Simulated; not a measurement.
This is a single-point calculation with a PAW code on an ordered 8-atom cell of InGaN₂ on the wurtzite lattice; the level of theory is PBE0. Cell and atoms come from a relaxation with r2SCAN.

```yaml
crystal:
  lattice:
    - [6.2125962556, -1.6759032569, -0.041247105]
    - [6.2125962556, 1.6759032569, -0.041247105]
    - [-2.7615991114, 0.0, 5.1582686616]
  atoms:
    - { symbol: Ga, position: [0.9964128764, 0.9964128764, 0.332411058] }
    - { symbol: Ga, position: [0.2549249356, 0.2549249356, 0.91705757] }
    - { symbol: "N", position: [0.8129205015, 0.8129205015, 0.132077535] }
    - { symbol: "N", position: [0.0732188435, 0.0732188435, 0.7162398772] }
    - { symbol: In, position: [0.505604766, 0.505604766, 0.8357499248] }
    - { symbol: In, position: [0.7458065886, 0.7458065886, 0.4149685713] }
    - { symbol: "N", position: [0.3115899112, 0.3115899112, 0.6633559607] }
    - { symbol: "N", position: [0.5495215773, 0.5495215773, 0.238139503] }
kpoints:
  mp_grid: { grid: [4, 4, 4] }
  band_path:
    path:
      - [0.0, 0.0, 0.0]
      - [0.2735741668, -0.2735741668, 0.0]
      - [0.7264258332, 0.2735741668, 0.0]
      - [0.5, 0.5, 0.0]
      - [0.0, 0.0, 0.5]
      - [0.2496524128, -0.2496524128, 0.5]
      - [-0.2496524128, -0.7503475872, 0.5]
      - [-0.5, -0.5, 0.5]
      - [0.0, -0.5, 0.5]
    npoints: 1
hamiltonian:
  xc: pbe0
scf:
  occupations: { method: fixed }
  n_extra_bands: 6
output:
  forces: true
  stress: true
  eigenvalues: true
```

In the abridged output below, numbers in square brackets stand for lines, or ends of lines, that were taken out.
```
Pseudopotential: Ga, paw, valence charge 13, recommended cutoff 420 eV (normal)
Pseudopotential: N, paw, valence charge 5, recommended cutoff 420 eV (normal)
Pseudopotential: In, paw, valence charge 13, recommended cutoff 420 eV (normal)
Functional definition: PBE0
Crystal: 8 atoms, lattice volume = 107.031 Å³
Basis set: ecut = 420 eV, 2121 PW (Γ)
Bands: 42, of which v1, the nominal top of the filled ones, is band 36 counted from 1 (35 counted from 0)
[1]
hybrid outer 1: dexx = +5.012e-2 eV, tail = 1.15e-4 eV
hybrid outer 2: dexx = +2.349e-6 eV, tail = 4.59e-8 eV, Δε = 2.73e-3 eV, ΔF = 4.37e-3 eV/Å
hybrid SCF converged: 2 outer / 13 inner (+5 warm-up)
Free energy (F): -20306.101129 eV
[2]
--- Forces (eV/Å), atoms counted from 1 ---
[3]
--- Stress (GPa, compression-positive) ---
       -1.321632       0.000000       0.023280
        0.000000      -0.693845       0.000000
        0.023280       0.000000      -1.080191
  P = ⅓ Tr σ = -1.0319 GPa (-10.319 kbar)
--- Band table (eV; the first three rows and the last of 24) ---
[4]
```

The rows of the band table are 0: (0, 0, 0) = Γ, 1: (0, 0, 1/4), 2: (0, 0, -1/2) = M₂, 23: (-1/2, -1/2, -1/2) = A.

Q: What stood in the gaps? They hold the Fermi energy and the band table, the forces, the symmetry found.

A:
```
[1]
Symmetry: 2 space group operations
Space group: Cm (ITA 8)
[2]
Fermi energy:    8.620880 eV
[3]
  atom   1  Ga      0.01005      0.00000    -0.00296
  atom   2  Ga      0.01716      0.00000      0.00382
  atom   3  N     -0.08505      0.00000      0.06526
  atom   4  N     -0.14541      0.00000      0.07340
  atom   5  In    -0.00843      0.00000    -0.00634
  atom   6  In    -0.00891      0.00000      0.04639
  atom   7  N       0.08715      0.00000    -0.11584
  atom   8  N       0.13343      0.00000    -0.06371
[4]
  k-point 0: bands = […, 6.6948, 7.5387, 7.7314, 8.3965, 8.6034, 8.6209, 10.8324, 13.7336, 14.1556, 14.6364, …]
  k-point 1: bands = […, 6.9001, 7.1034, 7.2207, 7.5732, 8.2562, 8.4250, 12.2442, 13.9505, 14.5408, 15.5019, …]
  k-point 2: bands = […, 6.3506, 7.0236, 7.6130, 7.6639, 7.7900, 8.0866, 13.4637, 13.8481, 15.4503, 16.2980, …]
  k-point 23: bands = […, 6.4064, 6.8872, 7.2891, 7.7222, 8.0388, 8.1199, 13.7284, 13.9568, 15.6320, 15.8594, …]
```
The trailing digits, and the zero of the energies, depend on the potentials and thresholds.

With PBE0 the gap is 2.21 eV and direct, at Γ. The gap is the least over the mesh and the extra points. With the atoms held, the mean pressure is -1.0 GPa (compression positive). The stress of a hybrid is loosely converged here. The largest force is 0.16 eV/Å.

Command: `dft run input.yaml --threads 4 --pin off --max-ram 6451MiB --backend cpu --events-out ev --progress --plain --runs-dir out`.

Q: It ran on 4 threads of AMD EPYC 9B45 (Zen 5) (shared host), load about 0.1 per core. About how long did it take, and what peak of host memory did it reach?

A: About 70 s, with a peak of 2.7 GiB.

(Calculated; spin-unpolarised; the phase may be known or hypothetical.)

No spin-orbit coupling is included; it can move band edges with weight on the heavy atoms by tenths of an eV.

The meshes of the hybrids are coarse, so their gaps aren't converged to the digits shown.
